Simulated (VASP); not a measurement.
**VASP 6.6.1 run: MgTe**

INCAR

```
ISIF = 2
GGA = PE
ALGO = Conjugate
ENCUT = 520
SIGMA = 0.02
ISMEAR = -1
LCHARG = .FALSE.
NBANDS = 11
NELM = 120
EDIFF = 1E-7
LASPH = .TRUE.
NELECT = 7.5
PREC = Medium
LWAVE = .FALSE.
NSW = 0
LREAL = .FALSE.
IBRION = -1
```

KPOINTS

```
KPOINTS created by Atomic Simulation Environment
0
Gamma
8 8 8
0 0 0
```

POSCAR

```
Mg Te
 1.0000000000000000
     0.0000000000000000    2.9754042787000001    2.9754042787000001
     2.9456502359000001    0.0000000000000000    2.9754042787000001
     2.9456502359000001    2.9754042787000001    0.0000000000000000
 Mg  Te
   1   1
Cartesian
  0.0000000000000000  0.0000000000000000  0.0000000000000000
  2.9456502359000001  2.9754042787000001  2.9754042787000001
```

The recommended PBE PAW datasets give the neutral cell 8 valence electrons.

Command

```
mpirun -np 1 vasp_std
```

OSZICAR

```
N       E                     dE             d eps       ncg     rms           ort
DAV:   1     0.153481977523E+02    0.15348E+02   -0.33135E+03   649   0.592E+02
DAV:   2    -0.729739251869E+01   -0.22646E+02   -0.22067E+02   649   0.770E+01
DAV:   3    -0.841701619631E+01   -0.11196E+01   -0.11065E+01   649   0.181E+01
DAV:   4    -0.842917725008E+01   -0.12161E-01   -0.12160E-01   649   0.223E+00
DAV:   5    -0.842941657424E+01   -0.23932E-03   -0.23932E-03   649   0.298E-01
SDA:   6    -0.838741723822E+01    0.41999E-01   -0.23932E-03   649   0.740E-01   0.000E+00
CGA:   7    -0.841492494491E+01   -0.27508E-01   -0.27747E-01   649   0.670E-02  -0.140E-02
CGA:   8    -0.841820977693E+01   -0.32848E-02   -0.32925E-02   649   0.102E-02  -0.229E-04
CGA:   9    -0.841866737038E+01   -0.45759E-03   -0.45755E-03   649   0.142E-03   0.440E-06
CGA:  10    -0.841872834129E+01   -0.60971E-04   -0.61029E-04   649   0.163E-04  -0.350E-06
CGA:  11    -0.841873620617E+01   -0.78649E-05   -0.78345E-05   649   0.243E-05   0.151E-06
CGA:  12    -0.841873729295E+01   -0.10868E-05   -0.10603E-05   649   0.252E-06   0.201E-06
CGA:  13    -0.841873740778E+01   -0.11483E-06   -0.11092E-06   649   0.322E-07   0.437E-07
SDA:  14    -0.841873741542E+01   -0.76326E-08   -0.92694E-08   649   0.116E-07   0.193E-07
   1 F= -.84187374E+01 E0= -.84170524E+01  d E =-.337005E-02
```

From OUTCAR

```
k-points           NKPTS =     59   k-points in BZ     NKDIM =     59   number of bands    NBANDS=     11

   NELECT =       7.5000    total number of electrons

   dimension x,y,z NGX =    24 NGY =   24 NGZ =   24
   dimension x,y,z NGXF=    30 NGYF=   30 NGZF=   30

  energy-cutoff  :      520.00
  volume of cell :       52.16
      direct lattice vectors                 reciprocal lattice vectors
     0.000000000  2.975404279  2.975404279    -0.169741809  0.168044391  0.168044391
     2.945650236  0.000000000  2.975404279     0.169741809 -0.168044391  0.168044391
     2.945650236  2.975404279  0.000000000     0.169741809  0.168044391 -0.168044391

 k-points in reciprocal lattice and weights: KPOINTS created by Atomic Simulation Env
   0.00000000  0.00000000  0.00000000       0.002
   0.12500000  0.00000000  0.00000000       0.016
   0.25000000  0.00000000  0.00000000       0.016
   0.37500000  0.00000000  0.00000000       0.016
   0.50000000  0.00000000  0.00000000       0.008
   0.12500000  0.12500000  0.00000000       0.008
   0.25000000  0.12500000  0.00000000       0.031
   0.37500000  0.12500000  0.00000000       0.031
   ...

 E-fermi :   4.0268

 k-point     1 :       0.0000    0.0000    0.0000
  band No.  band energies     occupation
      1      -6.9090      2.00000
      2       4.5175      0.00000
      3       4.5761      0.00000
      4       4.5762      0.00000
      5       6.9852      0.00000
      6      10.7857      0.00000
      7      10.7857      0.00000
      8      10.8745      0.00000
      9      12.9159      0.00000
     10      13.0485      0.00000
     11      13.1555      0.00000

 k-point     2 :       0.1250    0.0000    0.0000
  band No.  band energies     occupation
      1      -6.7837      2.00000
      2       3.4025      2.00000
      3       4.4563      0.00000
      4       4.4818      0.00000
      5       7.8444      0.00000
      6      10.6319      0.00000
      7      10.9274      0.00000
      8      11.0093      0.00000
      9      11.7530      0.00000
     10      11.8320      0.00000
     11      12.8552      0.00000

 k-point     3 :       0.2500    0.0000    0.0000
  band No.  band energies     occupation
      1      -6.4440      2.00000
      2       1.7029      2.00000
      3       4.2791      0.00001
      4       4.2800      0.00001
      5       8.2511      0.00000
      6      10.1502      0.00000
      7      10.2513      0.00000
      8      11.2612      0.00000
      9      12.3718      0.00000
     10      12.5144      0.00000
     11      12.5202      0.00000

 k-point     4 :       0.3750    0.0000    0.0000
  band No.  band energies     occupation
      1      -6.0283      2.00000
      2       0.3772      2.00000
      3       4.1039      0.04163
      4       4.1277      0.01288
      5       8.0875      0.00000
      6       9.4787      0.00000
      7       9.5670      0.00000
      8      11.1527      0.00000
      9      13.7435      0.00000
     10      14.1380      0.00000
     11      14.1677      0.00000

 k-point     5 :       0.5000    0.0000    0.0000
  band No.  band energies     occupation
      1      -5.8216      2.00000
      2      -0.1439      2.00000
      3       4.0377      0.73712
      4       4.0701      0.20635
      5       8.0018      0.00000
      6       9.2472      0.00000
      7       9.3305      0.00000
      8      10.9593      0.00000
      9      15.0625      0.00000
     10      15.9778      0.00000
     11      16.0229      0.00000

 ...

  Total       -4.1834229     -4.3963655     -4.3963655      0.0000000      0.0000000     -0.0000000
  in kB     -128.5106770   -135.0520663   -135.0520663      0.0000000      0.0000000     -0.0000000
  external PRESSURE =    -132.8716032 kB  Pullay stress =       0.0000000 kB

 POSITION                                       TOTAL-FORCE (eV/Angst)
 -----------------------------------------------------------------------------------
      0.00000      0.00000      0.00000         0.000000      0.000000     -0.000000
      2.94565      2.97540      2.97540         0.000000     -0.000000      0.000000
 -----------------------------------------------------------------------------------
    total drift:                                0.000000      0.000000      0.000000

  FREE ENERGIE OF THE ION-ELECTRON SYSTEM (eV)
  ---------------------------------------------------
  free  energy   TOTEN  =        -8.4187374154 eV

  energy  without entropy=       -8.4153673611  energy(sigma->0) =       -8.41705239
```

It converged. Results: pressure -13.3 GPa.

The cell is charged and sits in a uniform background.

On sound settings PBE gives a gap of 0.38 eV on its mesh and a pressure of 1.0 GPa for the intended cell.

The run took about 14 s on one core of a shared host (Intel Xeon Platinum 8488C) and held 0.17 GiB at most.
